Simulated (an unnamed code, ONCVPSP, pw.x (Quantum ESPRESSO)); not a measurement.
# Cu (Z = 29): does the ONCV potential hold in the solid?

Cu (Z = 29), optimised norm-conserving Vanderbilt (ONCV), made with ONCVPSP 4.0.1.1 (patched build) (LDA (Perdew-Wang 92), scalar-relativistic). Core [Ne], reference 3s2 3p6 3d9 4s2. Waves: 3s+4s: rc 1.30 bohr, ncon 3, nbas 6, qcut 14 1/bohr, 3 projectors, debl 0.9 Ha; 3p: rc 1.10 bohr, ncon 4, nbas 7, qcut 17.7 1/bohr, 2 projectors, debl 1.9 Ha; 3d: rc 1.35 bohr, ncon 4, nbas 9, qcut 13.4 1/bohr, 1 projector. Local part: polynomial inside 0.85 bohr (lpopt 3, dvloc0 0 Ha). Core correction: none.

In the p channel the program set the typed energies aside and used -2.836, 0.250 Ha.

Atomic tests: cutoffs needed: 64 Ha and 73 Ha (the cutoffs (Ha) at which the residual kinetic energy of the hardest occupied pseudo-wave falls to 1 and 0.1 mHa per electron); ghost test: no bound ghost flagged; no localised positive-energy state flagged; largest excitation error: -38 meV (all-electron minus pseudo) for 3s2 3p5 3d10 4s1, out of 4 test configurations.

Crystal test: fcc Cu in pw.x 7.5, no spin, 16³ k-points, Fermi–Dirac smearing 0.01 Ry, cutoffs 170/680 Ry. The reference is all-electron LAPW (unnamed code) with the same functional, mesh and smearing; V0 and B0 come from Birch–Murnaghan fits to the pressures at five volumes. Errors are pseudo minus all-electron; Δ is the rms difference of the E(V) curves that follow from these fits, minima aligned, over ±6 % about the mean V0. Mesh and smearing are coarse, so the numbers serve the comparison and aren't converged zero-temperature values; the lattice is a test structure that the element need not adopt.

```tsv
V (Å³/atom)	P all-electron (GPa)	P pseudo (GPa)
10.381	10.23	10.93
10.654	4.41	5.09
10.927	-0.60	0.06
11.200	-4.91	-4.31
11.473	-8.61	-8.08
```

All-electron: a0 = 3.519 Å (V0 = 10.89 Å³/atom), B0 = 188.6 GPa.

Pseudopotential: mean pressure error (GPa): +0.64; a0 (Å): 3.523; a0 error (%): +0.12; B0 error (%): -0.8; Δ (meV/atom): 1.5.

**Question.** At the middle volume, how do free energy and pressure move when the wave cutoff is lowered (ecutrho kept at four times it)?

**Answer.**

```csv
cutoff (Ry),shift of F (meV/atom),shift of P (GPa)
76,+34456.9,-1865.95
102,+3881.2,-371.18
136,+81.4,-14.47
```

The run at the middle volume (145 k-points, 9 iterations) took about 57 s on one core of a shared host (Intel(R) Xeon(R) 6975P-C, 192 threads, 756 GiB, load 88).
